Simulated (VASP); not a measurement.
# Tc, self-consistent run: which settings are enough?

Tc, Fm-3m (no. 225), 1 atom in the cell. SCAN; PAW potentials Tc_pv (PBE set). VASP 6.6.1.

Wanted: energy within 0.2 meV/atom; Fermi level within 0.005 eV.

What the run is for: comparing ways to start.

POSCAR:
```
Tc
1.0
    0.0000000000      1.9500000000      1.9500000000
    1.9500000000      0.0000000000      1.9500000000
    1.9500000000      1.9500000000      0.0000000000
Tc
1
Direct
    0.0000000000      0.0000000000      0.0000000000
```

## How the run starts

| How the run starts | Energy less reference (meV/atom) | Fermi level (eV) | Time (s) |
|---|---|---|---|
| from scratch: 21 SCF iterations | 0.00 | 12.0742 | 68 |
| PBE orbitals (WAVECAR): 10 + 11 SCF iterations (time of both runs) | 0.00 | 12.0739 | 44 |
| PBE density (CHGCAR): 10 + 21 SCF iterations (time of both runs) | 0.00 | 12.0742 | 70 |
| loose PBE orbitals: 9 + 12 SCF iterations (time of both runs) | 0.00 | 12.0739 | 45 |

Chosen: PBE orbitals (WAVECAR): 10 + 11 SCF iterations (time of both runs), the fastest of those that stay within the tolerance.

## All choices together

| Input | Energy less reference (meV/atom) | Fermi level (eV) | Time (s) |
|---|---|---|---|
| chosen settings | 0.00 | 12.0739 | 44 |
| reference settings throughout | 0.00 | 12.0742 | 68 |

The tolerance is met.

## The input

INCAR.step1:
```
SYSTEM = Tc
ISMEAR   = 1              ! smearing method
SIGMA    = 0.1            ! smearing width, eV
LWAVE    = .True.         ! write WAVECAR
LCHARG   = .True.         ! write CHGCAR
ISIF     = 2              ! what is computed and relaxed
PREC     = Accurate       ! precision mode
LASPH    = .True.         ! aspherical terms in the spheres
LREAL    = .False.        ! projectors in reciprocal space
ALGO     = Normal         ! electronic algorithm
EDIFF    = 1E-5           ! SCF threshold, eV
NELM     = 120            ! most SCF steps
GGA_COMPAT= .False.      
ENCUT    = 500            ! plane-wave cutoff, eV
GGA      = PE             ! functional
```

INCAR.step2, as INCAR.step1 but for:
```
- LWAVE = .True.
- LCHARG = .True.
- EDIFF = 1E-5
- GGA = PE
+ METAGGA = SCAN
+ LWAVE = .False.
+ LCHARG = .False.
+ EDIFF = 1E-6
+ LMIXTAU = .True.
+ ISTART = 1
```

KPOINTS:
```
k-points
0
Gamma
  14 14 14
```

Commands (each step's output is kept before the next begins):
```
cat potpaw_PBE.64/Tc_pv/POTCAR > POTCAR
cp INCAR.step1 INCAR
mpirun -np 1 vasp_std > vasp.out
cp INCAR.step2 INCAR
mpirun -np 1 vasp_std > vasp.out
```

The chosen input took VASP 6.6.1 44 s on 1 core (Intel Xeon Platinum 8488C (Sapphire Rapids)), a shared host.
